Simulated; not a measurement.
ZrHCl: rattling a relaxed structure

It was reached by relaxing an invented guess, and it needn't be the stable form of this composition.

Computed with an electronic-structure code, DFT PBE, scalar-relativistic, plane waves, PAW. Plane waves to 420 eV, a k mesh through Γ of 14×14×14 on the computed 3-atom cell and Gaussian smearing (0.10 eV); no spin polarisation.

The cell below (3 atoms, space group P4/mmm (No. 123)) is relaxed within its symmetry.

```xyz
3
Lattice="3.6938 0.0000 0.0000 0.0000 3.6938 0.0000 0.0000 0.0000 3.3776" Properties=species:S:1:pos:R:3 pbc="T T T"
Zr    0.0000    0.0000    0.0000
H     1.8469    1.8469    1.6888
Cl    1.8469    1.8469    0.0000
```

For the test a repeat of it with 6 atoms (edges 3.38, 3.69, 7.39 Å) was strained at random (σ = 1.5 % a component), the atoms were moved at random (σ = 0.15 Å), and all was relaxed again on a coarse 6×6×4 mesh (in the run’s order of axes) with 0.20 eV smearing, with no symmetry imposed.

Task: What happens?

Result: It doesn't return. The energy falls by 1292 meV/atom on that mesh, the volume changes by -4.0 %, and the end has space group Pmmm (No. 47) at a loose tolerance. Relaxed again on a 14×14×10 mesh with 0.10 eV smearing, the new structure lies 1246 meV/atom below the first (mesh in the axes of the run's cell; the cell below is made exact in the group named). Space group Pmmm (No. 47), orthorhombic, a = 3.119 Å, b = 3.160 Å, c = 4.499 Å. Around Zr lie 4 H at 2.22 Å, 4 Cl at 2.74 Å and 4 Zr at 3.12–3.16 Å; H has 4 Zr at 2.22 Å and 4 Cl at 2.75 Å; around Cl lie 4 Zr at 2.74 Å, 4 H at 2.75 Å and 4 Cl at 3.12–3.16 Å.

```
CELL_PARAMETERS angstrom
3.11893 0.00000 0.00000
0.00000 3.15978 0.00000
0.00000 0.00000 4.49934
ATOMIC_POSITIONS crystal
Zr 0.50000 0.00000 0.50000
H 0.00000 0.50000 0.50000
Cl 0.00000 0.00000 0.00000
```

Wall times, where recorded: PBE single point (6 atoms), 3.7 s; PBE cell relaxation (3 runs, 3 to 6 atoms), 45 s to 4.3 min each. They ran on one thread of Intel Xeon Platinum 8488C (Sapphire Rapids). Launch command: `dft run input.yaml --threads 1 --pin off --max-ram 2560MiB --backend cpu --events-out ev --progress --plain --runs-dir out`. The times give a sense of scale, and aren't a controlled comparison. The hosts were shared, so the times are rough. The program was a development build.
